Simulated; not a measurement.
A relaxed cell of NiGe3 is given with its symmetry left out. The cell was found from a structure generator's guess, not taken from experiment.

Computed with DFT PBE, scalar-relativistic, plane waves, PAW. Cutoff 420 eV, Γ-centred mesh, Gaussian smearing, no spin polarisation.

```cif
data_structure
_symmetry_space_group_name_H-M 'P 1'
_symmetry_Int_Tables_number 1
_cell_length_a 2.9551
_cell_length_b 2.9551
_cell_length_c 7.4742
_cell_angle_alpha 90.000
_cell_angle_beta 90.000
_cell_angle_gamma 90.000
_cell_volume 65.27
loop_
_atom_site_label
_atom_site_type_symbol
_atom_site_fract_x
_atom_site_fract_y
_atom_site_fract_z
_atom_site_occupancy
Ni1 Ni 0.50000 0.50000 0.50000 1
Ge1 Ge 0.00000 0.00000 0.70103 1
Ge2 Ge 0.00000 0.00000 0.29897 1
Ge3 Ge 0.50000 0.50000 0.00000 1
```

Formation energies are uncorrected and refer to the elements' standard structures at the same level.

Task: Find its symmetry and describe it.

Result: P4/mmm (No. 123). Conventional cell: a = 2.955 Å, c = 7.474 Å. Around Ni lie 8 Ge at 2.57 Å and 4 Ni at 2.96 Å; Ge on a site of symmetry 4mm is surrounded by 4 Ni at 2.57 Å and 9 Ge at 2.96–3.06 Å; Ge on a site of symmetry 4/mmm has 12 Ge at 2.96–3.06 Å.

Task: What is its formation energy per atom?

Result: +0.09 eV/atom. It can't be a ground state, since the elements alone are lower.

Task: Is it a metal?

Result: Yes, bands cross the Fermi level on the 12×12×6 mesh.

Task: From what recipe could a structure generator have reached it?

Result: One such recipe: species swapped into a database cell of MnFe3 (P4/mmm, No. 123). Other recipes can lead to the same cell.

The last run used a 12×12×6 mesh (in the run's order of axes) for its 4-atom cell and Gaussian smearing of 0.10 eV. Trial moments died out on the coarse mesh, so the last step has no spin; another magnetic start might hold. Symmetry constrained the relaxation, so the result can be a saddle point. Another cell of the same search, in P4/mmm, lies 80 meV/atom lower, so this cell isn't the stable form at this level.

Run times: 3 of the runs behind this (PBE cell relaxation; inputs of 4 atoms) took 50 s to 1.9 min of wall time each, on one thread of Intel Xeon Platinum 8259CL (Skylake/Cascade Lake). Launch command: `dft run input.yaml --threads 1 --pin off --max-ram 2560MiB --backend cpu --events-out ev --progress --plain --runs-dir out`. The hosts were shared, and the program was a development build.
